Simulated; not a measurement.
**(110) slab of zincblende ZnSe, 17.9 Å thick as cut, bare faces**

PAW, plane waves, no spin–orbit coupling unless named; atoms relaxed with PBEsol, the curve by HSE06. The curve holds the local part of the PAW potentials, so its shape inside matter depends on the files.

```yaml
crystal:
  lattice:
    - [2.81669, -2.81669, 0.00000]
    - [0.00000, 0.00000, 5.63337]
    - [-21.86748, -21.86748, 0.00000]
  atoms:
    - { symbol: Zn, position: [0.99954, 0.01420, 0.72889] }
    - { symbol: Zn, position: [0.99935, 0.00892, 0.46840] }
    - { symbol: Zn, position: [0.99928, 0.93712, 0.22640] }
    - { symbol: Zn, position: [0.99950, 0.01010, 0.59744] }
    - { symbol: Zn, position: [0.99926, 0.00918, 0.34024] }
    - { symbol: Zn, position: [0.49954, 0.50921, 0.66002] }
    - { symbol: Zn, position: [0.49928, 0.51008, 0.40282] }
    - { symbol: Zn, position: [0.49961, 0.43719, 0.77386] }
    - { symbol: Zn, position: [0.49943, 0.50893, 0.53186] }
    - { symbol: Zn, position: [0.49921, 0.51415, 0.27137] }
    - { symbol: Se, position: [0.99955, 0.25721, 0.66216] }
    - { symbol: Se, position: [0.99929, 0.25988, 0.40409] }
    - { symbol: Se, position: [0.99958, 0.23983, 0.79553] }
    - { symbol: Se, position: [0.99945, 0.25903, 0.53272] }
    - { symbol: Se, position: [0.99922, 0.26243, 0.27577] }
    - { symbol: Se, position: [0.49952, 0.75990, 0.59617] }
    - { symbol: Se, position: [0.49926, 0.75717, 0.33810] }
    - { symbol: Se, position: [0.49954, 0.76250, 0.72448] }
    - { symbol: Se, position: [0.49936, 0.75902, 0.46754] }
    - { symbol: Se, position: [0.49927, 0.73976, 0.20473] }
```

Planar mean of the electrostatic potential energy along the normal, from the vacuum level:

(z (Å), v (eV)): (0.00, 0.00), (0.29, 0.00), (0.72, 0.00), (1.00, 0.00), (1.29, 0.00), (1.72, 0.00), (2.00, 0.00), (2.43, 0.00), (2.72, 0.00), (3.01, 0.00), (3.44, -0.01), (3.72, -0.01), (4.01, -0.03), (4.44, -0.09), (4.72, -0.22), (5.01, -0.51), (5.44, -1.94), (5.73, -3.72), (6.16, -5.60), (6.44, -7.34), (6.73, -8.63), (7.16, -7.94), (7.44, -6.76), (7.73, -7.55), (8.16, -9.63), (8.45, -9.89), (8.73, -8.98), (9.16, -6.11), (9.45, -4.45), (9.88, -6.82), (10.17, -8.65), (10.45, -9.54), (10.88, -8.56), (11.17, -6.46), (11.45, -4.49), (11.88, -7.18), (12.17, -8.97), (12.46, -9.61), (12.89, -8.30), (13.17, -6.24), (13.60, -4.89), (13.89, -7.14), (14.17, -8.88), (14.60, -9.49), (14.89, -8.37), (15.18, -6.22), (15.61, -4.99), (15.89, -7.35), (16.18, -9.04), (16.61, -9.41), (16.89, -8.17), (17.18, -6.04), (17.61, -5.05), (17.90, -7.31), (18.33, -9.45), (18.61, -9.46), (18.90, -8.25), (19.33, -4.88), (19.61, -5.16), (19.90, -7.58), (20.33, -9.51), (20.62, -9.26), (20.90, -7.89), (21.33, -4.73), (21.62, -5.00), (22.05, -8.13), (22.33, -9.54), (22.62, -9.91), (23.05, -8.36), (23.34, -6.94), (23.62, -7.16), (24.05, -8.84), (24.34, -8.13), (24.63, -6.52), (25.06, -4.40), (25.34, -2.92), (25.77, -0.81), (26.06, -0.34), (26.34, -0.15), (26.77, -0.04), (27.06, -0.02), (27.35, -0.01), (27.78, 0.00), (28.06, 0.00), (28.35, 0.00), (28.78, 0.00), (29.06, 0.00), (29.49, 0.00), (29.78, 0.00), (30.07, 0.00), (30.50, 0.00), (30.78, 0.00)

Q: How far below the vacuum level do the top filled and the lowest empty level lie, by each functional?

A: PBEsol: 5.64 and 4.12 eV (gap 1.53 eV, a 6×4×1 mesh); HSE06: 6.29 and 3.58 eV (gap 2.71 eV, a 4×3×1 mesh). Either level can be a surface state and not a band edge of the crystal.

Wall-clock times: PBEsol single point (2 atoms), 0.9 s on 7 threads; PBEsol relaxation (20 atoms), 13 s on one NVIDIA GB300 GPU, with 8 threads; HSE06 single point (2 runs, 2 to 20 atoms), 36 s to 3.2 min each on 7 to 8 threads, plus one NVIDIA GB300 GPU for one of the runs. They ran on 7 to 8 threads of Arm Neoverse V2, plus one NVIDIA GB300 GPU for 2 of the runs. This isn't a like-for-like benchmark. The hosts were shared, and the program was a development build.
